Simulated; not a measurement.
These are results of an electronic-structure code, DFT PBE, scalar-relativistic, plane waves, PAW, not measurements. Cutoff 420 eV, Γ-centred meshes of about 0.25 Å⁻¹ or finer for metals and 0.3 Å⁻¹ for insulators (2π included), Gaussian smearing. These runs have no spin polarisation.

Temperature and zero-point effects are left out.

Two relaxed structures of RuRh3N4:

A.

```
CELL_PARAMETERS angstrom
-2.29200 2.29200 4.58351
2.29200 -2.29200 4.58351
2.29200 2.29200 -4.58351
ATOMIC_POSITIONS crystal
Ru 0.00000 0.00000 0.00000
Rh 0.50000 0.50000 0.00000
Rh 0.25000 0.75000 0.50000
Rh 0.75000 0.25000 0.50000
N 0.63518 0.63518 0.51354
N 0.12164 0.12164 0.48646
N 0.87836 0.36482 0.00000
N 0.36482 0.87836 0.00000
```

B.

```
CELL_PARAMETERS angstrom
4.58401 0.00000 0.00000
0.00000 4.58401 0.00000
0.00000 0.00000 4.58401
ATOMIC_POSITIONS crystal
Ru 0.00000 0.00000 0.00000
Rh 0.50000 0.50000 0.00000
Rh 0.50000 0.00000 0.50000
Rh 0.00000 0.50000 0.50000
N 0.75667 0.75667 0.24333
N 0.75667 0.24333 0.75667
N 0.24333 0.75667 0.75667
N 0.24333 0.24333 0.24333
```

Task: Which placement of the atoms is lower in energy, and by how much?

Result: They are level within the accuracy (4 meV/atom apart, with B the lower in these runs). The two share one framework of sites and differ in which element sits where. A has Ru and Rh ordered on zinc blende sites, space group I-42m (No. 121), 12.0 Å³/atom and no gap on its mesh; B has Ru and Rh ordered on zinc blende sites, space group P-43m (No. 215), 12.0 Å³/atom and no gap. Counting N atoms around Rh and Ru (those within 1.25 times the shortest such distance or 1.15 times the sum of covalent radii, 1.27 where that leaves under three), A and B both have Ru 4, Rh 4. Even the lower one lies +0.41 eV/atom against the reference forms of the elements (uncorrected), so neither is stable at this level. In A, Ru is surrounded by 4 N at 1.93 Å; Rh on a site of symmetry -42m is surrounded by 4 N at 2.00 Å; around N lie 1 Ru at 1.93 Å and 3 Rh at 2.00 Å; 1 more site not described. In B, Ru has 4 N at 1.93 Å; Rh is surrounded by 4 N at 2.00 Å; around N lie 1 Ru at 1.93 Å and 3 Rh at 2.00 Å. Both come from trial cells of a structure search, whose lowest cell (P1, 11.7 Å³/atom) lies 17 meV/atom below the lower of the two.

For metals, differences of a few meV/atom aren't resolved. Trial moments fell under 0.15 μB along the way in I-42m and P-43m; another start might hold them. With atoms moved at random, A (by 21 meV/atom) fell into a lower structure. B had no clear such test and can be a saddle point.

Timing: 5 of the runs behind this (PBE cell relaxation; inputs of 8 atoms) took 18 s to 12 min of wall time each (median 39 s), on one thread of Intel Xeon 6975P-C (Granite Rapids). Launch command: `dft run input.yaml --threads 1 --pin off --max-ram 2560MiB --backend cpu --events-out ev --progress --plain --runs-dir out`. The hosts were shared, and the program was a development build.
